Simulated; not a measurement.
## Cutoff convergence: AuCClO

System: AuCClO (parent space group No. 59, strained and rattled), 8 atoms in the cell.

```
Au C Cl O
1.0
    -6.31264    0.08892    0.02865
     0.03244    0.01461   -7.31477
     0.10937   -7.73575    0.01587
Au C Cl O
2 2 2 2
Direct
  0.83792 0.31869 0.71333
  0.35078 0.35490 0.22233
  0.84863 0.05256 0.72568
  0.34015 0.60486 0.22021
  0.34618 0.05253 0.21752
  0.84939 0.62694 0.72191
  0.85626 0.90315 0.71652
  0.33761 0.77636 0.21862
```

Computed with a development build, PBE, plane waves, PAW datasets (generated soft set 1).

k-mesh 2×2×2 Γ-centred; Fermi–Dirac smearing of 0.15 eV; no spin polarisation; no spin–orbit coupling.

At 700 eV the pressure at a fixed basis is 3.45 GPa. Another run of the series gave -11.71 GPa at a fixed basis and an energy +753.5 meV/atom from the top run.

(1) Which cutoff did it use?
A. 480 eV
B. 280 eV
C. 370 eV
D. 400 eV
E. 250 eV
F. 340 eV
G. 560 eV
H. 310 eV
I. 420 eV

Results:

(1) E. The series:

| cutoff (eV) | E − E(top) (meV/atom) | pressure at fixed basis (GPa) | corrected pressure (GPa) | rms force change (meV/Å) |
| --- | --- | --- | --- | --- |
| 250 | 753.5 | -11.71 | 3.49 | 648.9 |
| 280 | 273.8 | -2.85 | 3.48 | 304.8 |
| 310 | 97.5 | 0.94 | 3.52 | 130.0 |
| 340 | 34.0 | 2.49 | 3.47 | 43.0 |
| 370 | 11.8 | 3.10 | 3.46 | 15.1 |
| 400 | 4.3 | 3.33 | 3.46 | 18.2 |
| 420 | 2.4 | 3.40 | 3.46 | 20.2 |
| 480 | 0.9 | 3.45 | 3.46 | 17.3 |
| 560 | 0.4 | 3.45 | 3.46 | 8.3 |
| 700 | 0.0 | 3.45 | 3.45 | 0.0 |

The k-mesh is modest, so these values aren't fully converged in k.
